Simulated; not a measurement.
**SnCl2: from a trial structure to a relaxed crystal**

Computed with DFT PBE, scalar-relativistic, plane waves, PAW. Cutoff 420 eV, Γ-centred k mesh, Gaussian smearing, no spin polarisation in the final step.

SnCl2 was placed on the sites of a reported B2Ru cell (Pmmn, No. 59), with Sn in place of Ru, Cl in place of B, at a guessed volume.

```xyz
6
Lattice="4.2050 0.0000 0.0000 0.0000 6.8175 0.0000 0.0000 0.0000 5.9369" Properties=species:S:1:pos:R:3 pbc="T T T"
Sn    0.0000    0.0000    5.0416
Sn    2.1025    3.4088    0.8953
Cl    0.0000    5.5154    2.1432
Cl    0.0000    1.3021    2.1432
Cl    2.1025    2.1066    3.7937
Cl    2.1025    4.7109    3.7937
```

Cell and atoms relax at zero pressure; the relaxation can't lower the symmetry of the start. After a coarse first stage the cell is made exact in the group found at 0.06 Å.

Energies over the elements count from the elements' standard structures at the same level (Cl₂ as a molecule), with no empirical corrections.

Problem. Describe the relaxed structure.

Solution. It keeps Pmmn (No. 59), but not the shape of the type it started on. Conventional cell: a = 4.893 Å, b = 7.016 Å, c = 5.432 Å. Around Sn lie 2 Cl at 2.69 Å and 4 Cl at 3.05 Å; Cl is coordinated by 1 Sn at 2.69 Å and 2 Sn at 3.05 Å.

Space group Pmmn:1 (No. 59). a = 4.893 Å, b = 7.016 Å, c = 5.432 Å, α = 90.00°, β = 90.00°, γ = 90.00°
```json
{"atom": "Sn", "site": "2a", "symmetry": "mm2", "x": "0.0000", "y": "0.0000", "z": "0.8525"}
{"atom": "Cl", "site": "4e", "symmetry": "m..", "x": "0.0000", "y": "0.7520", "z": "0.2307"}
```

Problem. What are its volume, energy, density and gap?

Solution. The volume per atom is 31.1 Å³. The density is 3.4 g/cm³. The energy over the elements is -1.016 eV/atom and the gap on the 6×4×4 mesh is 2.99 eV.

The final run used a 6×4×4 mesh on its 6-atom cell and 0.02 eV smearing. No dispersion correction is applied, so the spacing between layers, chains or molecules is poorly fixed, and with it the volume and density. A structure relaxed within its symmetry needn't be a true minimum.

Cost: 3 runs of about 3.1 core-minutes in all, on Intel Xeon Platinum 8375C (Ice Lake) (shared hosts).